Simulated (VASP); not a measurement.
# PbSe in VASP: work function with PBE+D3(BJ)

Aim: the work function of PbSe with PBE+D3(BJ).

Everything below comes from runs of VASP 6.6.1. Logs are shortened: lines on timing, memory, paths and dates and some standing lists are left out, and cuts for length are marked.

## Step 1: The slab as given

The cell holds a slab with vacuum, 12 atoms: a = 4.338 Å, b = 4.338 Å, c = 29.337 Å, α = 90.00°, β = 90.00°, γ = 90.00°.

The cell was built by a generator and needn't be a form met in nature.

## Step 2: Work function, PBE+D3(BJ)

Input file INCAR:

```
SYSTEM = PbSe
ALGO = Fast ; DIPOL = 0.5 0.5 0.500
EDIFF = 1E-7 ; ENCUT = 520
GGA = PE ; IDIPOL = 3
ISIF = 2 ; ISMEAR = 0
IVDW = 12 ; KPAR = 4
LASPH = .True. ; LCHARG = .True.
LDIPOL = .True. ; LREAL = .False.
LVACPOTAV = .True. ; LVHAR = .True.
LWAVE = .False. ; NELM = 100
PREC = Accurate ; SIGMA = 0.03
```

Input file KPOINTS:

```
k-points
0
Gamma
  6 6 1
  0 0 0
```

Input file POSCAR:

```
PbSe                                    
1.0
    4.3378172600      0.0000000000      0.0000000000
    0.0000000000      4.3378172600      0.0000000000
    0.0000000000      0.0000000000     29.3365000000
  Pb              Se            
     6     6
Direct
     1.0000000000000000    0.0000000000000000    0.2422603470694511
     0.5000000000000000    0.5000000000000000    0.3399141235532469
     0.0000000000000000    0.0000000000000000    0.4492828676952050
     0.5000000000000000    0.5000000000000000    0.5507171323047949
     0.0000000000000000    1.0000000000000000    0.6600858764467531
     0.5000000000000000    0.5000000000000000    0.7577396529305490
     0.5000000000000000    0.5000000000000000    0.2400335160234686
     0.0000000000000000    1.0000000000000000    0.3410281449485980
     0.5000000000000000    0.5000000000000000    0.4486792388643551
     0.0000000000000000    0.0000000000000000    0.5513207611356448
     0.5000000000000000    0.5000000000000000    0.6589718550514021
     0.0000000000000000    0.0000000000000000    0.7599664839765313
```

Potentials or basis: VASP PAW PBE potentials, release 64 (Pb_d, Se).

Command:

```console
$ cat potpaw_PBE.64/Pb_d/POTCAR potpaw_PBE.64/Se/POTCAR > POTCAR
$ mpirun -np 4 vasp_std > vasp.out
```

OUTCAR:

```text
SYSTEM = PbSe
   EDIFF = 1E-7
   ENCUT = 520
   GGA = PE
   ISIF = 2
   ISMEAR = 0
   IVDW = 12
   LASPH = .True.
   LREAL = .False.
   NELM = 100
   PREC = Accurate
 IVDW          = 12

 ion  position               nearest neighbor table
   1  0.000  0.000  0.242-   8 2.90   7 3.07   7 3.07   7 3.07   7 3.07
   2  0.500  0.500  0.340-   7 2.93   8 3.07   8 3.07   8 3.07   8 3.07   9 3.19
   3  0.000  0.000  0.449-  10 2.99   9 3.07   9 3.07   9 3.07   9 3.07   8 3.18
   4  0.500  0.500  0.551-   9 2.99  10 3.07  10 3.07  10 3.07  10 3.07  11 3.18
   5  0.000  0.000  0.660-  12 2.93  11 3.07  11 3.07  11 3.07  11 3.07  10 3.19
   6  0.500  0.500  0.758-  11 2.90  12 3.07  12 3.07  12 3.07  12 3.07
   7  0.500  0.500  0.240-   2 2.93   1 3.07   1 3.07   1 3.07   1 3.07
   8  0.000  0.000  0.341-   1 2.90   2 3.07   2 3.07   2 3.07   2 3.07   3 3.18
   9  0.500  0.500  0.449-   4 2.99   3 3.07   3 3.07   3 3.07   3 3.07   2 3.19
  10  0.000  0.000  0.551-   3 2.99   4 3.07   4 3.07   4 3.07   4 3.07   5 3.19
  11  0.500  0.500  0.659-   6 2.90   5 3.07   5 3.07   5 3.07   5 3.07   4 3.18
  12  0.000  0.000  0.760-   5 2.93   6 3.07   6 3.07   6 3.07   6 3.07

  LATTYP: Found a simple tetragonal cell.
 ALAT       =     4.3378172600
 C/A-ratio  =     6.7629635463

  Lattice vectors:

 A1 = (   4.3378172600,   0.0000000000,   0.0000000000)
 A2 = (   0.0000000000,   4.3378172600,   0.0000000000)
 A3 = (   0.0000000000,   0.0000000000,  29.3365000000)

Analysis of symmetry for initial positions (statically):
=====================================================================
 Subroutine PRICEL returns:
 Original cell was already a primitive cell.

 Routine SETGRP: Setting up the symmetry group for a
 simple tetragonal supercell.

 Subroutine GETGRP returns: Found 16 space group operations
 (whereof  8 operations were pure point group operations)
 out of a pool of 16 trial point group operations.

The static configuration has the point symmetry C_4v.
 The point group associated with its full space group is D_4h.

Analysis of symmetry for dynamics (positions and initial velocities):
=====================================================================
 Subroutine PRICEL returns:
 Original cell was already a primitive cell.

 Routine SETGRP: Setting up the symmetry group for a
 simple tetragonal supercell.

 Subroutine GETGRP returns: Found 16 space group operations
 (whereof  8 operations were pure point group operations)
 out of a pool of 16 trial point group operations.

The dynamic configuration has the point symmetry C_4v.
 The point group associated with its full space group is D_4h.

 Subroutine INISYM returns: Found 16 space group operations
 (whereof  8 operations are pure point group operations),
 and found     1 'primitive' translations

----------------------------------------------------------------------------------------

                                     Primitive cell

  volume of cell :     552.0149

  direct lattice vectors                    reciprocal lattice vectors
     4.337817260  0.000000000  0.000000000     0.230530689  0.000000000  0.000000000
     0.000000000  4.337817260  0.000000000     0.000000000  0.230530689  0.000000000
     0.000000000  0.000000000 29.336500000     0.000000000  0.000000000  0.034087229

  length of vectors
     4.337817260  4.337817260 29.336500000     0.230530689  0.230530689  0.034087229

  position of ions in fractional coordinates (direct lattice)
     0.000000000  0.000000000  0.242260347
     0.500000000  0.500000000  0.339914124
     0.000000000  0.000000000  0.449282868
     0.500000000  0.500000000  0.550717132
     0.000000000  0.000000000  0.660085876
     0.500000000  0.500000000  0.757739653
     0.500000000  0.500000000  0.240033516
     0.000000000  0.000000000  0.341028145
     0.500000000  0.500000000  0.448679239
     0.000000000  0.000000000  0.551320761
     0.500000000  0.500000000  0.658971855
     0.000000000  0.000000000  0.759966484

  ion indices of the primitive-cell ions
   primitive index   ion index
                 1           1
                 2           2
                 3           3
                 4           4
                 5           5
                 6           6
                 7           7
                 8           8
                 9           9
                10          10
                11          11
                12          12

----------------------------------------------------------------------------------------

 KPOINTS: k-points

Automatic generation of k-mesh.
 Grid dimensions read from file:
 generate k-points for:    6    6    1

 Generating k-lattice:

  Cartesian coordinates                     Fractional coordinates (reciprocal lattice)
     0.038421781  0.000000000  0.000000000     0.166666667  0.000000000  0.000000000
     0.000000000  0.038421781  0.000000000     0.000000000  0.166666667  0.000000000
     0.000000000  0.000000000  0.034087229     0.000000000  0.000000000  1.000000000

  Length of vectors
     0.038421781  0.038421781  0.034087229

  Shift w.r.t. Gamma in fractional coordinates (k-lattice)
     0.000000000  0.000000000  0.000000000

 Subroutine IBZKPT returns following result:
 ===========================================

 Found     10 irreducible k-points:

 Following reciprocal coordinates:
            Coordinates               Weight
  0.000000  0.000000  0.000000      1.000000
  0.166667  0.000000  0.000000      4.000000
  0.333333  0.000000  0.000000      4.000000
  0.500000  0.000000  0.000000      2.000000
  0.166667  0.166667  0.000000      4.000000
  0.333333  0.166667  0.000000      8.000000
  0.500000  0.166667  0.000000      4.000000
  0.333333  0.333333  0.000000      4.000000
  0.500000  0.333333  0.000000      4.000000
  0.500000  0.500000  0.000000      1.000000
   k-points           NKPTS =     10   k-points in BZ     NKDIM =     10   number of bands    NBANDS=     72
   number of dos      NEDOS =    301   number of ions     NIONS =     12
   total plane-waves  NPLWV = 229376
   dimension x,y,z NGX =    32 NGY =   32 NGZ =  224
   dimension x,y,z NGXF=    64 NGYF=   64 NGZF=  448
   ions per type =               6   6
   NGX,Y,Z   is equivalent  to a cutoff of  12.26, 12.26, 12.69 a.u.
   NGXF,Y,Z  is equivalent  to a cutoff of  24.53, 24.53, 25.39 a.u.
 SYSTEM =  PbSe
   PREC   = accura    normal or accurate (medium, high low for compatibility)
   ISTART =      0    job   : 0-new  1-cont  2-samecut
   ICHARG =      2    charge: 1-file 2-atom 10-const
   ISPIN  =      1    spin polarized calculation?
   LNONCOLLINEAR =      F non collinear calculations
   LSORBIT =      F    spin-orbit coupling
   LASPH  =      T    aspherical Exc in radial PAW
   ENCUT  =  520.0 eV  38.22 Ry    6.18 a.u.   8.07  8.07 54.55*2*pi/ulx,y,z
   NELM   =    100;   NELMIN=  2; NELMDL= -5     # of ELM steps
   EDIFF  = 0.1E-06   stopping-criterion for ELM
   LREAL  =      F    real-space projection
   EDIFFG = 0.1E-05   stopping-criterion for IOM
   NSW    =      0    number of steps for IOM
   IBRION =     -1    ionic relax: 0-MD 1-quasi-New 2-CG
   NFREE  =      0    steps in history (QN), initial steepest desc. (CG)
   ISIF   =      2    stress and relaxation
   ISYM   =      2    0-nonsym 1-usesym 2-fastsym
   POTIM  = 0.5000    time-step for ionic-motion
   TEBEG  =    0.0;   TEEND  =   0.0 temperature during run
   PSTRESS=    0.0 pullay stress
   NELECT =     120.0000    total number of electrons
   NUPDOWN=      -1.0000    fix difference up-down
   EMIN   =  10.00;   EMAX   =-10.00  energy-range for DOS
   EFERMI =   0.00;   METHOD = LEGACY
   ISMEAR =     0;   SIGMA  =   0.03  broadening in eV -4-tet -1-fermi 0-gaus
   EFERMI_NEDOS =   21; number of points for ismear=-14 and -15
   IALGO  =     68    algorithm
   IMIX   =      4    mixing-type and parameters
     AMIX     =   0.40;   BMIX     =  1.00
     AMIX_MAG =   1.60;   BMIX_MAG =  1.00
  volume/ion in A,a.u.               =      46.00       310.43
  Fermi-wavevector in a.u.,A,eV,Ry     =   0.984355  1.860161 13.183423  0.968954
  Thomas-Fermi vector in A             =   2.115581
   LORBIT       =      0    0 simple, 1 ext, 2 COOP (PROOUT), +10 PAW based schemes
   GGA     = PE    functional components
   LHFCALC =     F    Hartree Fock is set to
   AEXX    =    0.0000 exact exchange contribution
   IVDW    =    12    specifies the selected vdW correction
   LEPSILON=     F    determine dielectric tensor
   LRPA    =     F    only Hartree local field effects (RPA)
 non-spin polarized calculation
 RMM-DIIS sequential band-by-band and
 Gauss-broadening in eV      SIGMA  =   0.03
  energy-cutoff  :      520.00
  volume of cell :      552.01
 maximum number of plane-waves:     14984
   NGX = 17   NGY = 17   NGZ =109

 dipolmoment           0.000000      0.000000      0.000000 electrons x Angstroem

 number of electron     120.0000024 magnetization

 dipolmoment           0.000000      0.000000     -0.000000 electrons x Angstroem

 Free energy of the ion-electron system (eV)
  ---------------------------------------------------
  ext. energy  EPLUGINS =         0.00000000
  ---------------------------------------------------
  free energy    TOTEN  =       -48.72042562 eV

  energy without entropy =      -48.72042562  energy(sigma->0) =      -48.72042562

 E-fermi :   1.4351     XC(G=0):  -6.3442

 val. band max:        1.2769930214   @ k =   0.5000   0.0000   0.0000
 cond. band min:       2.1576903731   @ k =   0.5000   0.0000   0.0000
 fundamental gap:      0.8806973517
 Fermi energy:         1.4351065374

 k-point     1 :       0.0000    0.0000    0.0000
  band No.  band energies     occupation
      1     -15.4306      2.00000
      2     -15.4110      2.00000
      3     -15.4021      2.00000
      4     -15.3467      2.00000
      5     -15.3399      2.00000
      6     -15.3290      2.00000
[... 64 lines left out ...]
     71       6.1598      0.00000
     72       6.1945      0.00000

 k-point     2 :       0.1667    0.0000    0.0000
  band No.  band energies     occupation
      1     -15.4171      2.00000
      2     -15.4005      2.00000
      3     -15.3925      2.00000
      4     -15.3444      2.00000
      5     -15.3335      2.00000
      6     -15.3247      2.00000
[... 64 lines left out ...]
     71       5.3363      0.00000
     72       5.4244      0.00000

 k-point     3 :       0.3333    0.0000    0.0000
  band No.  band energies     occupation
      1     -15.3885      2.00000
      2     -15.3802      2.00000
      3     -15.3736      2.00000
      4     -15.3458      2.00000
      5     -15.3364      2.00000
      6     -15.3337      2.00000
[... 514 lines left out ...]
     71       6.1202      0.00000
     72       6.4221      0.00000

 k-point    10 :       0.5000    0.5000    0.0000
  band No.  band energies     occupation
      1     -15.4283      2.00000
      2     -15.4283      2.00000
      3     -15.3927      2.00000
      4     -15.3927      2.00000
      5     -15.3734      2.00000
      6     -15.3734      2.00000
[... 64 lines left out ...]
     71       6.3522      0.00000
     72       6.4044      0.00000

------------------------ aborting loop because EDIFF is reached ----------------------------------------

 Edisp (eV)   -3.85478

 E8    (eV) :    -1.8285

  FORCE on cell =-STRESS in cart. coord.  units (eV):
  Direction    XX          YY          ZZ          XY          YZ          ZX
  --------------------------------------------------------------------------------------
  -------------------------------------------------------------------------------------
  Total       0.08978     0.08978    -0.27225     0.00000     0.00000    -0.00000
  in kB       0.26057     0.26057    -0.79017     0.00000     0.00000    -0.00000
  external pressure =       -0.09 kB  Pullay stress =        0.00 kB

 VOLUME and BASIS-vectors are now :
 -----------------------------------------------------------------------------
  energy-cutoff  :      520.00
  volume of cell :      552.01
      direct lattice vectors                 reciprocal lattice vectors
     4.337817260  0.000000000  0.000000000     0.230530689  0.000000000  0.000000000
     0.000000000  4.337817260  0.000000000     0.000000000  0.230530689  0.000000000
     0.000000000  0.000000000 29.336500000     0.000000000  0.000000000  0.034087229

 POSITION                                       TOTAL-FORCE (eV/Angst)
 -----------------------------------------------------------------------------------
      0.00000      0.00000      7.10707         0.000000      0.000000     -0.000341
      2.16891      2.16891      9.97189        -0.000000     -0.000000      0.009528
      0.00000      0.00000     13.18039         0.000000      0.000000      0.004361
      2.16891      2.16891     16.15611         0.000000     -0.000000     -0.004361
      0.00000      0.00000     19.36461         0.000000      0.000000     -0.009528
      2.16891      2.16891     22.22943         0.000000     -0.000000      0.000341
      2.16891      2.16891      7.04174         0.000000      0.000000     -0.003904
      0.00000      0.00000     10.00457         0.000000     -0.000000      0.009686
      2.16891      2.16891     13.16268         0.000000     -0.000000      0.003057
      0.00000      0.00000     16.17382         0.000000      0.000000     -0.003057
      2.16891      2.16891     19.33193         0.000000      0.000000     -0.009686
      0.00000      0.00000     22.29476         0.000000     -0.000000      0.003904
 -----------------------------------------------------------------------------------
    total drift:                                0.000000     -0.000000      0.000000

  FREE ENERGIE OF THE ION-ELECTRON SYSTEM (eV)
  ---------------------------------------------------
  free  energy   TOTEN  =       -52.5752103640 eV

  energy  without entropy=      -52.5752103640  energy(sigma->0) =      -52.57521036

 vacuum level on the upper side and lower side of the slab         5.769         5.769
```

Wall time 2.4 min (4 MPI ranks of AMD EPYC 9R45 (Zen 5), shared host); peak memory 0.68 GiB.

Results:

| Property | Result |
| --- | --- |
| Free energy | -52.5752 eV |
| Largest force | 0.010 eV/Å |
| Band gap on the k mesh | 0.88 eV, direct |
| Dispersion energy per atom | -0.321 eV |
| Ionisation potential of the upper face | 4.49 eV |

Forces in eV/Å, atoms in the order of the input:
```
Pb   0.000  0.000  0.000
Pb   0.000  0.000  0.010
Pb   0.000  0.000  0.004
Pb   0.000  0.000 -0.004
Pb   0.000  0.000 -0.010
Pb   0.000  0.000  0.000
Se   0.000  0.000 -0.004
Se   0.000  0.000  0.010
Se   0.000  0.000  0.003
Se   0.000  0.000 -0.003
Se   0.000  0.000 -0.010
Se   0.000  0.000  0.004
```

Levels at points of the mesh, in eV from the valence-band top:
| k point | band 57 | band 58 | band 59 | band 60 | band 61 | band 62 | band 63 | band 64 |
| --- | --- | --- | --- | --- | --- | --- | --- | --- |
| (0.00, 0.00, 0.00) | -1.62 | -1.31 | -0.79 | -0.77 | 1.99 | 2.32 | 3.51 | 3.53 |
| (0.50, 0.00, 0.00) | -0.19 | -0.19 | 0.00 | 0.00 | 0.88 | 0.88 | 1.27 | 1.27 |
| (0.50, 0.50, 0.00) | -1.81 | -1.81 | -0.84 | -0.84 | 2.47 | 2.47 | 3.77 | 3.77 |

Caveat: spin-orbit coupling is left out, which as a rule narrows the gap of such compounds by several tenths of an eV.
